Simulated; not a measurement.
**InAsCl₂: a layer's gap in an electric field**

A free-standing slab of InAsCl₂, 4 atoms in a cell of 4.446 × 4.446 Å, 5.32 Å thick (chair type), built from a prototype, its stability not tested in these runs. The program: PBE+D3(BJ), PAW, 420 eV, 9×9×1 mesh. A field x is applied in the vacuum along the normal, atoms held; the gap is the least over mesh and band path.

| x (V/Å) | gap y (eV) |
| --- | --- |
| -0.20 | 0.592 |
| 0.10 | 0.612 |
| 0.20 | 0.618 |
| 0.35 | ? |

Fit y = E0 + c1 x + c2 x² to the other rows, say what c1 and c2 tell, and predict the missing gap.

As many rows as coefficients, so the curve passes through them. y = 0.6057 + 0.06500 x − 0.01667 x². The linear term, 0.065 eV per V/Å, needs a layer whose two sides differ, so that the two edge states have their centres apart along the normal; the quadratic term, 2 meV at the largest field, is too small for rows at 1 meV to fix. At x = 0.35 the fit asked for gives 0.626 eV. The run gave 0.625 eV, so the fit is 0.001 eV too high, a small miss on the scale of the series. The form still works here, 37 % of the fitted range beyond its end.

Semilocal functionals give gaps under the measured ones; changes of the gap mostly carry over better.

Run times: 4 timed runs behind this (PBE+D3(BJ) single point; inputs of 4 atoms) needed 21 to 23 s of wall time each, on one thread (processor not recorded). The program was a development build.
